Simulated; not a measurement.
Computed with an electronic-structure code, DFT PBE, scalar-relativistic, plane waves, PAW. All cells share a 420 eV cutoff and Γ-centred k meshes spaced at most about 0.3 Å⁻¹ (about 0.25 or finer for metals, 2π included). No spin polarisation.

All energies are static (0 K, no zero-point motion).

Two forms of ZrC were relaxed alike.

1.

```
CELL_PARAMETERS angstrom
3.89073 0.00000 0.00000
-1.94537 3.36947 0.00000
0.00000 0.00000 4.70722
ATOMIC_POSITIONS crystal
Zr 0.66667 0.33333 0.75000
Zr 0.33333 0.66667 0.25000
C 0.66667 0.33333 0.25000
C 0.33333 0.66667 0.75000
```

2.

```
CELL_PARAMETERS angstrom
3.37576 0.00000 0.00000
-1.68788 2.92349 0.00000
0.00000 0.00000 5.28230
ATOMIC_POSITIONS crystal
Zr 0.33333 0.66667 0.25000
Zr 0.66667 0.33333 0.75000
C 0.00000 0.00000 0.00000
C 0.00000 0.00000 0.50000
```

Task: Which is lower in energy, and by how much?

Result: Cell 2 is lower, by 96 meV/atom. Cell 1 has space group P6_3/mmc (No. 194), 15.4 Å³/atom and no gap on its mesh; cell 2 has the anti-nickel arsenide type, space group P6_3/mmc (No. 194), 13.0 Å³/atom and no gap. Counting C atoms around Zr (those within 1.25 times the shortest such distance or 1.15 times the sum of covalent radii, 1.27 where that leaves under three), cell 1 has Zr 5 and cell 2 has Zr 6. The denser one is the lower, and pressure would at first widen the difference. Origin: cell 1, invented; cell 2, reached from a Materials Project cell, among other starts. The lowest form computed isn't among them: it has the rock salt type, space group Fm-3m (No. 225), 13.0 Å³/atom, is reached from a measured cell (COD) and lies 168 meV/atom below the best shown.

Cells relaxed within their symmetry can be saddle points. Some candidate types were left out of the draw beforehand, so a known form may be missing.
